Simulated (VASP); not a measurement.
# H7NF4 (R3c) in VASP: electric field gradients with PBE

Aim: the electric field gradients of H7NF4 with PBE.

Program: VASP 6.6.1. These are calculated values, not measurements. Logs are shortened: lines on timing, memory, paths and dates and some standing lists are left out, and cuts for length are marked.

## (1) The crystal as given

Symmetry: R3c, No. 161, trigonal system. Conventional cell: a = 7.721 Å, b = 7.721 Å, c = 12.212 Å, α = 90.00°, β = 90.00°, γ = 120.00°. H (site symmetry 1) has 1 N at 1.04 Å as nearest neighbours. H (site symmetry 1) is surrounded by 1 F at 0.99 Å. Around H (site symmetry 3) lie 1 N at 1.03 Å. N (site symmetry 3) is surrounded by 4 H at 1.03 to 1.04 Å. F (site symmetry 1) is surrounded by 1 H at 0.99 Å. F (site symmetry 3) has 3 H at 1.43 Å as nearest neighbours.

The cell comes from a database or a generator and needn't be the stable form of this composition.

## (2) Electric field gradients, PBE

File INCAR:

```
PREC = Accurate
ENCUT = 520
EDIFF = 1E-8
ISMEAR = 0
SIGMA = 0.01
LREAL = Auto
LASPH = T
NELM = 100
ALGO = Fast
ISIF = 2
LWAVE = F
LCHARG = F
GGA = PE
LEFG = T
NBANDS = 58
```

File KPOINTS:

```
regular mesh
0
Gamma
  3 3 3
```

File POSCAR:

```
H7NF4
1.0
    3.8605000000      2.2288607142      4.0706666667
   -3.8605000000      2.2288607142      4.0706666667
    0.0000000000     -4.4577214284      4.0706666667
H N F
14 2 8
Direct
    0.0891703483      0.8372978342      0.9909208280
    0.9909208280      0.0891703483      0.8372978342
    0.8372978342      0.9909208280      0.0891703483
    0.4909208280      0.3372978342      0.5891703483
    0.3372978342      0.5891703483      0.4909208280
    0.5891703483      0.4909208280      0.3372978342
    0.4356166656      0.0687235416      0.2478092382
    0.2478092382      0.4356166656      0.0687235416
    0.0687235416      0.2478092382      0.4356166656
    0.7478092382      0.5687235416      0.9356166656
    0.5687235416      0.9356166656      0.7478092382
    0.9356166656      0.7478092382      0.5687235416
    0.0844277649      0.0844277649      0.0844277649
    0.5844277649      0.5844277649      0.5844277649
   -0.0001498308     -0.0001498308     -0.0001498308
    0.4998501692      0.4998501692      0.4998501692
    0.5713082068      0.9494547383      0.2596872407
    0.2596872407      0.5713082068      0.9494547383
    0.9494547383      0.2596872407      0.5713082068
    0.7596872407      0.4494547383      0.0713082068
    0.4494547383      0.0713082068      0.7596872407
    0.0713082068      0.7596872407      0.4494547383
    0.2362334242      0.2362334242      0.2362334242
    0.7362334242      0.7362334242      0.7362334242
```

Potentials or basis: VASP PAW PBE potentials, release 64 (H, N, F).

Started as:

```sh
> cat potpaw_PBE.64/H/POTCAR potpaw_PBE.64/N/POTCAR potpaw_PBE.64/F/POTCAR > POTCAR
> mpirun -np 1 vasp_std > vasp.out
```

OUTCAR:

```text
PREC = Accurate
   ENCUT = 520
   EDIFF = 1E-8
   ISMEAR = 0
   LREAL = Auto
   LASPH = T
   NELM = 100
   ISIF = 2
   GGA = PE

 ion  position               nearest neighbor table
   1  0.089  0.837  0.991-  15 1.04
   2  0.991  0.089  0.837-  15 1.04
   3  0.837  0.991  0.089-  15 1.04
   4  0.491  0.337  0.589-  16 1.04
   5  0.337  0.589  0.491-  16 1.04
   6  0.589  0.491  0.337-  16 1.04
   7  0.436  0.069  0.248-  17 0.99
   8  0.248  0.436  0.069-  18 0.99
   9  0.069  0.248  0.436-  19 0.99
  10  0.748  0.569  0.936-  20 0.99
  11  0.569  0.936  0.748-  21 0.99
  12  0.936  0.748  0.569-  22 0.99
  13  0.084  0.084  0.084-  15 1.03
  14  0.584  0.584  0.584-  16 1.03
  15  1.000  1.000  1.000-  13 1.03   2 1.04   3 1.04   1 1.04
  16  0.500  0.500  0.500-  14 1.03   6 1.04   4 1.04   5 1.04
  17  0.571  0.949  0.260-   7 0.99
  18  0.260  0.571  0.949-   8 0.99
  19  0.949  0.260  0.571-   9 0.99
  20  0.760  0.449  0.071-  10 0.99
  21  0.449  0.071  0.760-  11 0.99
  22  0.071  0.760  0.449-  12 0.99
  23  0.236  0.236  0.236-
  24  0.736  0.736  0.736-

  LATTYP: Found a trigonal (rhomboedric) cell.
 ALAT       =     6.0366884502
 COS(alpha) =     0.1820635095

  Lattice vectors:

 A1 = (   3.8605000000,   2.2288607142,   4.0706666667)
 A2 = (  -3.8605000000,   2.2288607142,   4.0706666667)
 A3 = (   0.0000000000,  -4.4577214284,   4.0706666667)

Analysis of symmetry for initial positions (statically):
=====================================================================
 Subroutine PRICEL returns:
 Original cell was already a primitive cell.

 Routine SETGRP: Setting up the symmetry group for a
 trigonal (rhombohedral) supercell.

 Subroutine GETGRP returns: Found  6 space group operations
 (whereof  3 operations were pure point group operations)
 out of a pool of 12 trial point group operations.

The static configuration has the point symmetry C_3 .
[... 201 lines left out ...]
      2     -25.4300      2.00000
      3     -25.1730      2.00000
      4     -25.1730      2.00000
      5     -25.1308      2.00000
      6     -25.1308      2.00000
[... 319 lines left out ...]
     51       8.8073      0.00000
     52       8.9154      0.00000
 [bands above 52 left out]

------------------------ aborting loop because EDIFF is reached ----------------------------------------

  FORCE on cell =-STRESS in cart. coord.  units (eV):
  Direction    XX          YY          ZZ          XY          YZ          ZX
  --------------------------------------------------------------------------------------
  -------------------------------------------------------------------------------------
  Total        1.1765906      1.1765906      1.0923329     -0.0000000      0.0000000      0.0000000
  in kB        8.9700048      8.9700048      8.3276474     -0.0000000      0.0000000      0.0000000
  external PRESSURE =       8.7558857 kB  Pullay stress =       0.0000000 kB

 VOLUME and BASIS-vectors are now :
 -----------------------------------------------------------------------------
  energy-cutoff  :      520.00
  volume of cell :      210.16
      direct lattice vectors                 reciprocal lattice vectors
     3.860500000  2.228860714  4.070666667     0.129516902  0.074776618  0.081886669
    -3.860500000  2.228860714  4.070666667    -0.129516902  0.074776618  0.081886669
     0.000000000 -4.457721428  4.070666667     0.000000000 -0.149553236  0.081886669

 POSITION                                       TOTAL-FORCE (eV/Angst)
 -----------------------------------------------------------------------------------
     -2.88815     -2.35228      7.80505        -0.002938      0.004623      0.007292
      3.48121     -1.32507      7.80505        -0.002534     -0.004856      0.007292
     -0.59306      3.67735      7.80505         0.005473      0.000233      0.007292
      0.59306     -0.78037      5.76972        -0.005473      0.000233      0.007292
     -0.97235     -0.12342      5.76972         0.002938      0.004623      0.007292
      0.37929      0.90379      5.76972         0.002534     -0.004856      0.007292
[... 16 lines left out ...]
      0.00000      0.00000      2.88488        -0.000000      0.000000      0.004352
      0.00000      0.00000      8.99088        -0.000000      0.000000      0.004352
 -----------------------------------------------------------------------------------
    total drift:                               -0.000000      0.000001     -0.004860

  FREE ENERGIE OF THE ION-ELECTRON SYSTEM (eV)
  ---------------------------------------------------
  free  energy   TOTEN  =      -109.5534950982 eV

  energy  without entropy=     -109.5534950982  energy(sigma->0) =     -109.55349510

 Electric field gradients (V/A^2)
---------------------------------------------------------------------
 ion       V_xx      V_yy      V_zz      V_xy      V_xz      V_yz
---------------------------------------------------------------------
   1      22.597   -13.239    -9.359    -4.732   -12.717     1.659
   2      -8.377    17.736    -9.359   -13.152     4.922   -11.843
   3      -0.182     9.541    -9.359    17.883     7.795    10.184
   4      -0.182     9.541    -9.359   -17.883    -7.795    10.184
   5      22.597   -13.239    -9.359     4.732    12.717     1.659
   6      -8.377    17.736    -9.359    13.152    -4.922   -11.843
[... 16 lines left out ...]
  23      27.756    27.756   -55.512     0.000    -0.000    -0.000
  24      27.756    27.756   -55.512    -0.000     0.000    -0.000
---------------------------------------------------------------------

 Electric field gradients after diagonalization (V/A^2)
 (convention: |V_zz| > |V_xx| > |V_yy|)
----------------------------------------------------------------------
 ion       V_xx      V_yy      V_zz     asymmetry (V_yy - V_xx)/ V_zz
----------------------------------------------------------------------
   1     -13.854   -13.801    27.655       0.002
   2     -13.854   -13.801    27.655       0.002
   3     -13.854   -13.801    27.655       0.002
   4     -13.854   -13.801    27.655       0.002
   5     -13.854   -13.801    27.655       0.002
   6     -13.854   -13.801    27.655       0.002
[... 16 lines left out ...]
  23      27.756    27.756   -55.512       0.000
  24      27.756    27.756   -55.512       0.000
----------------------------------------------------------------------

           NMR quadrupolar parameters

 Cq : quadrupolar parameter    Cq=e*Q*V_zz/h
 eta: asymmetry parameters     (V_yy - V_xx)/ V_zz
 Q  : nuclear electric quadrupole moment in mb (millibarn)
----------------------------------------------------------------------
 ion       Cq(MHz)       eta       Q (mb)
----------------------------------------------------------------------
   1       0.067       0.002       1.000
   2       0.067       0.002       1.000
   3       0.067       0.002       1.000
   4       0.067       0.002       1.000
   5       0.067       0.002       1.000
   6       0.067       0.002       1.000
[... 16 lines left out ...]
  23      -0.134       0.000       1.000
  24      -0.134       0.000       1.000
----------------------------------------------------------------------
```

OSZICAR:

```text
N       E                     dE             d eps       ncg     rms          rms(c)
DAV:   1     0.478082811880E+03    0.47808E+03   -0.41721E+04   696   0.126E+03
DAV:   2    -0.833522526032E+02   -0.56144E+03   -0.54857E+03   850   0.310E+02
DAV:   3    -0.116301516485E+03   -0.32949E+02   -0.32802E+02   846   0.771E+01
DAV:   4    -0.116624676052E+03   -0.32316E+00   -0.32278E+00   872   0.883E+00
DAV:   5    -0.116627933784E+03   -0.32577E-02   -0.32569E-02   870   0.854E-01    0.176E+01
RMM:   6    -0.109555954620E+03    0.70720E+01   -0.18949E+01   749   0.174E+01    0.723E+00
RMM:   7    -0.109576203480E+03   -0.20249E-01   -0.25482E+00   878   0.611E+00    0.465E+00
RMM:   8    -0.109571184157E+03    0.50193E-02   -0.34478E-01   863   0.317E+00    0.890E-01
RMM:   9    -0.109551351679E+03    0.19832E-01   -0.58968E-02   902   0.101E+00    0.198E-01
RMM:  10    -0.109553100821E+03   -0.17491E-02   -0.11447E-02   903   0.434E-01    0.134E-01
RMM:  11    -0.109553675044E+03   -0.57422E-03   -0.22761E-03   866   0.233E-01    0.945E-02
RMM:  12    -0.109553488183E+03    0.18686E-03   -0.84361E-04   911   0.115E-01    0.127E-02
RMM:  13    -0.109553495190E+03   -0.70068E-05   -0.87822E-05   911   0.378E-02    0.976E-03
RMM:  14    -0.109553494648E+03    0.54242E-06   -0.19105E-05   907   0.169E-02    0.198E-03
RMM:  15    -0.109553495011E+03   -0.36287E-06   -0.40165E-06   912   0.683E-03    0.172E-03
RMM:  16    -0.109553495056E+03   -0.45623E-07   -0.10085E-06   918   0.324E-03    0.423E-04
RMM:  17    -0.109553495095E+03   -0.38695E-07   -0.24861E-07   891   0.172E-03    0.309E-04
RMM:  18    -0.109553495098E+03   -0.33315E-08   -0.66666E-08   769   0.747E-04
   1 F= -.10955350E+03 E0= -.10955350E+03  d E =-.622383E-38
```

stdout:

```text
POSCAR found type information on POSCAR H N F
 POSCAR found :  3 types and      24 ions
 scaLAPACK will be used
 LDA part: xc-table for (Slater+PW92), standard interpolation
 POSCAR, INCAR and KPOINTS ok, starting setup
 FFT: planning ... GRIDC
 FFT: planning ... GRID_SOFT
 FFT: planning ... GRID
 WAVECAR not read
 entering main loop
ion   1
     0.0000116    -1.7112585     0.5797209    -3.1587292    -4.7336053     6.8982686
     0.0000158    -1.7112585     0.5797209    -3.1587292    -4.7336052     6.8982686
     0.0000215    -1.7112585     0.5797209    -3.1587292    -4.7336052     6.8982686
     0.0000293    -1.7112585     0.5797209    -3.1587292    -4.7336052     6.8982686

     0.0000116    -1.7900865     0.6064253    -3.3042341    -4.9516558     7.2160330
     0.0000158    -1.7900865     0.6064253    -3.3042341    -4.9516558     7.2160330
     0.0000215    -1.7900865     0.6064253    -3.3042341    -4.9516558     7.2160330
     0.0000293    -1.7900865     0.6064253    -3.3042341    -4.9516558     7.2160329
[... 106 lines left out ...]
     0.0000116     0.2247588    -0.0504959    -6.7032855    -2.8438456    12.0723960
     0.0000158     0.2247588    -0.0504959    -6.7032855    -2.8438456    12.0723959
     0.0000215     0.2247588    -0.0504959    -6.7032855    -2.8438456    12.0723959
     0.0000293     0.2247588    -0.0504959    -6.7032855    -2.8438456    12.0723959

ion  12
     0.0000116     9.8871757     2.3785252    -6.4081004     1.3
```

It took 2.2 min on 1 thread of Intel Xeon Platinum 8488C (Sapphire Rapids), shared host; peak memory 0.33 GiB.

Results:

```
Free energy            : -109.5535 eV
Pressure               : 0.9 GPa
Largest force          : 0.181 eV/Å
Band gap on the k mesh : 7.36 eV, direct
```

Forces on the atoms (eV/Å):
```
H   -0.003  0.005  0.007
H   -0.003 -0.005  0.007
H    0.005  0.000  0.007
H   -0.005  0.000  0.007
H    0.003  0.005  0.007
H    0.003 -0.005  0.007
H   -0.180 -0.002 -0.023
H    0.092 -0.155 -0.023
H    0.088  0.157 -0.023
H   -0.088  0.157 -0.023
H    0.180 -0.002 -0.023
H   -0.092 -0.155 -0.023
H    0.000  0.000 -0.025
H    0.000  0.000 -0.025
N    0.000  0.000 -0.004
N    0.000  0.000 -0.004
F    0.165  0.003  0.024
F   -0.085  0.142  0.024
F   -0.080 -0.145  0.024
F    0.080 -0.145  0.024
F   -0.165  0.003  0.024
F    0.085  0.142  0.024
F    0.000  0.000  0.004
F    0.000  0.000  0.004
```

Levels at points of the mesh, in eV from the valence-band top:
```csv
k point,band 38,band 39,band 40,band 41,band 42,band 43
"(0.00, 0.00, 0.00)",-0.04,-0.04,0.00,7.36,11.29,11.29
```

Electric field gradients, principal values (V/Å²):
```
atom      Vxx       Vyy      Vzz
 1 H  -13.801   -13.854   27.655
 2 H  -13.801   -13.854   27.655
 3 H  -13.801   -13.854   27.655
 4 H  -13.801   -13.854   27.655
 5 H  -13.801   -13.854   27.655
 6 H  -13.801   -13.854   27.655
 7 H  -12.211   -12.551   24.762
 8 H  -12.211   -12.551   24.762
 9 H  -12.211   -12.551   24.762
10 H  -12.211   -12.551   24.762
11 H  -12.211   -12.551   24.762
12 H  -12.211   -12.551   24.762
13 H  -14.450   -14.450   28.900
14 H  -14.450   -14.450   28.900
15 N   -0.870    -0.870    1.740
16 N   -0.870    -0.870    1.740
17 F  -80.952  -102.940  183.892
18 F  -80.952  -102.940  183.892
19 F  -80.952  -102.940  183.892
20 F  -80.952  -102.940  183.892
21 F  -80.952  -102.940  183.892
22 F  -80.952  -102.940  183.892
23 F   27.756    27.756  -55.512
24 F   27.756    27.756  -55.512
```

A hybrid or GW would open this gap; PBE tends to underestimate it.
